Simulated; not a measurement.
Theory: DFT PBE, scalar-relativistic, plane waves, PAW. Settings: cutoff 420 eV, Γ-centred meshes spaced at most about 0.3 Å⁻¹, and about 0.25 Å⁻¹ or finer for metals (2π included), Gaussian smearing. No spin polarisation in the final relaxations.

All energies are static (0 K, no zero-point motion). All come from trial cells, and lower structures may exist.

**Question.** Order these relaxed structures of LuHO by energy, lowest first, with the energy over the lowest of them.
1.

Space group P-6m2 (No. 187). a = 3.495 Å, b = 3.495 Å, c = 2.880 Å, α = 90.00°, β = 90.00°, γ = 120.00°
```
atom  site  symmetry       x       y       z
  Lu    1b      -6m2  0.0000  0.0000  0.5000
   H    1c      -6m2  0.3333  0.6667  0.0000
   O    1e      -6m2  0.6667  0.3333  0.0000
```

2.

Space group P-6m2 (No. 187). a = 3.611 Å, b = 3.611 Å, c = 4.795 Å, α = 90.00°, β = 90.00°, γ = 120.00°
```tsv
atom	site	symmetry	x	y	z
Lu	1b	-6m2	0.0000	0.0000	0.5000
H	1e	-6m2	0.6667	0.3333	0.0000
O	1f	-6m2	0.6667	0.3333	0.5000
```

**Answer.** 2 (0 meV/atom), 1 (17 meV/atom). Forms: 2 P-6m2; 1 P-6m2. Counting H or O atoms around Lu (for each partner element, those within 1.25 times its shortest distance or 1.15 times the sum of covalent radii, where it is the nearest in units of that sum or under 1.3; a plus sign parts groups by distance over the sum of covalent radii): cell 2 has Lu 3; cell 1 has Lu 6+6.

Weakly bound directions are ill-defined at this level, which has no dispersion term (P-6m2 at 18.0 Å³/atom), and this can change margins and order among such cells. With hydrogen, zero-point motion can shift such differences by 10 meV/atom or more. Cells relaxed within their symmetry can be saddle points. Some candidate types were left out of the draw beforehand, so a known form may be missing.

Timing: of two of the runs behind this (PBE cell relaxation; inputs of 3 atoms), the shorter took 56 s of wall time and the longer 2 min, on one thread of Arm Neoverse V1. Launch command: `dft run input.yaml --threads 1 --pin off --max-ram 2048MiB --backend cpu --events-out ev --progress --plain --runs-dir out`. The hosts were shared, and the program was a development build.
